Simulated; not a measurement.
SrTe in the zincblende structure, relaxed with r2SCAN. The symmetry is F-43m (No. 216, cubic); conventional cell a = 7.450 Å, 51.68 Å³ an atom. Sr has 4 Te at 3.23 Å; Te has 4 Sr at 3.23 Å.

4 runs of the program on this cell differ in the functional (and in the settings that go with it). Levels are in eV from each run's valence top; v1 is the last filled band, c1 the first empty one.

Run A, mean stress -1.6 GPa (compression positive):

| point | v2 | v1 | c1 | c2 |
| --- | --- | --- | --- | --- |
| Γ | -0.15 | -0.15 | 2.50 | 4.76 |
| X | 0.00 | 0.00 | 2.99 | 4.08 |
| U | -0.36 | 0.00 | 3.22 | 4.34 |
| L | -0.05 | -0.05 | 4.16 | 4.82 |

Run B, mean stress +0.2 GPa (compression positive):

| point | v2 | v1 | c1 | c2 |
| --- | --- | --- | --- | --- |
| Γ | -0.14 | -0.14 | 2.77 | 4.88 |
| X | 0.00 | 0.00 | 3.16 | 4.24 |
| U | -0.35 | 0.00 | 3.39 | 4.47 |
| L | -0.05 | -0.05 | 4.35 | 4.94 |

Run C, mean stress 0.0 GPa (compression positive):

| point | v2 | v1 | c1 | c2 |
| --- | --- | --- | --- | --- |
| Γ | -0.13 | -0.13 | 3.23 | 5.40 |
| X | 0.00 | 0.00 | 3.46 | 4.77 |
| U | -0.35 | 0.00 | 3.71 | 4.97 |
| L | -0.03 | -0.03 | 4.85 | 5.45 |

Run D, mean stress -0.1 GPa (compression positive):

| point | v2 | v1 | c1 | c2 |
| --- | --- | --- | --- | --- |
| Γ | -0.11 | -0.11 | 4.44 | 7.01 |
| X | -0.01 | -0.01 | 4.77 | 6.17 |
| U | -0.39 | 0.00 | 5.07 | 6.42 |
| L | -0.02 | -0.02 | 6.20 | 6.89 |

**Question.** Match the runs to LDA, PBE, r2SCAN, r2SCAN0.

**Answer.** A is LDA, B is PBE, C is r2SCAN, D is r2SCAN0. In order of the gap: LDA 2.50, PBE 2.77, r2SCAN 3.23, r2SCAN0 4.44 eV.

The cell comes from a prototype generator: it can be a known phase or a hypothetical one. Spin polarisation is off.

No spin-orbit coupling is included; it can move band edges with weight on the heavy atoms by tenths of an eV.

The stress of a hybrid is loosely converged in these runs.

The meshes of the hybrids are coarse, so their gaps aren't converged to the digits shown.

Wall time of the runs with 2 atoms in the input: LDA single point, 4.3 s; PBE band structure, 7.9 s; PBE relaxation, 8.6 s; r2SCAN single point, 8.7 s; r2SCAN relaxation, 20 s; r2SCAN0 single point, 1.8 min. They ran on 2 threads of Arm Neoverse N1. Launch command: `dft run input.yaml --threads 2 --pin off --max-ram 2211MiB --backend cpu --events-out ev --progress --plain --runs-dir out`. This isn't a like-for-like benchmark. The hosts were shared, so the times are rough. The program was a development build.
